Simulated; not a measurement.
Computed with an electronic-structure code, DFT PBE, scalar-relativistic, plane waves, PAW. All cells share a 420 eV cutoff and Γ-centred k meshes spaced at most about 0.3 Å⁻¹ (about 0.25 or finer for metals, 2π included). No spin polarisation.

These are static total energies at zero pressure.

Two forms of La2Zr3O were relaxed alike.

A.

```cif
data_structure
_symmetry_space_group_name_H-M 'P6/mmm'
_symmetry_Int_Tables_number 191
_cell_length_a 5.4465
_cell_length_b 5.4465
_cell_length_c 6.2691
_cell_angle_alpha 90.000
_cell_angle_beta 90.000
_cell_angle_gamma 120.000
_cell_volume 161.05
loop_
_atom_site_label
_atom_site_type_symbol
_atom_site_symmetry_multiplicity
_atom_site_Wyckoff_symbol
_atom_site_fract_x
_atom_site_fract_y
_atom_site_fract_z
_atom_site_occupancy
La1 La 2 c 0.33333 0.66667 0.00000 1
Zr1 Zr 3 g 0.50000 0.00000 0.50000 1
O1 O 1 a 0.00000 0.00000 0.00000 1
```

B.

```cif
data_structure
_symmetry_space_group_name_H-M 'P6/mmm'
_symmetry_Int_Tables_number 191
_cell_length_a 5.4414
_cell_length_b 5.4414
_cell_length_c 6.2569
_cell_angle_alpha 90.000
_cell_angle_beta 90.000
_cell_angle_gamma 120.000
_cell_volume 160.44
loop_
_atom_site_label
_atom_site_type_symbol
_atom_site_symmetry_multiplicity
_atom_site_Wyckoff_symbol
_atom_site_fract_x
_atom_site_fract_y
_atom_site_fract_z
_atom_site_occupancy
La1 La 2 d 0.33333 0.66667 0.50000 1
Zr1 Zr 3 f 0.50000 0.00000 0.00000 1
O1 O 1 a 0.00000 0.00000 0.00000 1
```

**Question.** Which would you expect to be lower, and how large is the difference?

**Answer.** B is lower, by 242 meV/atom. A has space group P6/mmm (No. 191), 26.8 Å³/atom and no gap on its mesh; B has space group P6/mmm (No. 191), 26.7 Å³/atom and no gap. Counting La or Zr atoms around O (for each partner element, those within 1.25 times its shortest distance or 1.15 times the sum of covalent radii, where it is the nearest in units of that sum or under 1.3), A and B both have O 6. Even the lower one lies +0.43 eV/atom against the reference forms of the elements (uncorrected), so neither is stable at this level. Both come from invented guesses. The lowest form computed isn't among them: it has space group R-3m (No. 166), 22.5 Å³/atom and lies 0.50 eV/atom below the best shown.

Cells relaxed within their symmetry can be saddle points. Some types were kept out of the candidates beforehand, so the set may lack a known form.
